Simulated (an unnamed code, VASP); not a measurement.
## MgSe2 in VASP and in the unnamed code

```xyz
6
Lattice="4.2905 0.0000 0.0000 0.0000 7.8229 0.0000 0.0000 0.0000 4.7203" Properties=species:S:1:pos:R:3 pbc="T T T"
Mg    2.1453    0.0000    2.3601
Mg    0.0000    3.9115    0.0000
Se    4.0165    1.0272    0.0000
Se    0.2740    6.7957    0.0000
Se    1.8713    2.8842    2.3601
Se    2.4193    4.9387    2.3601
```

Alike in both runs: task single point; functional PBE; k mesh 4 × 2 × 4; occupations gaussian, width 0.1 eV; no spin polarisation.

|  | VASP | unnamed code |
| --- | --- | --- |
| version | VASP 6.6.1 | unnamed code |
| potentials or method | VASP PAW PBE potentials, release 64 (Mg, Se) | scalar-relativistic, plane waves, PAW |
| plane-wave cutoff (eV) | 520 | 420 |
| valence electrons in the cell | 28 | 84 |

```csv
,VASP,unnamed code,unnamed code less VASP
gap on the k mesh at the Fermi level (eV),none,none,-
pressure (GPa),3.8,3.7,-0.12
largest component of the traceless stress (GPa),16.06,15.86,-0.199
rms of the force components (eV/Å),2.605,2.555,-0.0506
```

Atom by atom the forces differ by 0.053 eV/Å (rms over components). A gap of «none» marks a metal or a gap that the smearing closes. The two sets of potentials don't hold the same shells in valence.

Caveats: the k mesh is coarse (spacing up to 0.40 Å⁻¹), so the values aren't converged; forces of over 1 eV/Å show positions far from the minimum, so gaps and moduli don't describe the material at rest.

Cost of the runs:

|  | VASP | unnamed code |
| --- | --- | --- |
| wall time | not given | 7.3 s |
| run on | 1 core | 1 thread |
| processor | Intel Xeon Platinum 8488C (Sapphire Rapids) | Arm Neoverse V2 |
| launch command | `mpirun -np 1 vasp_std > vasp.out` | `dft run input.yaml --threads 1 --pin off --max-ram 2560MiB --backend cpu --events-out ev --progress --plain --runs-dir out` |

Each run was timed once on a shared host, so it is rough. A time includes anything else that the run computed. The unnamed code was a development build.
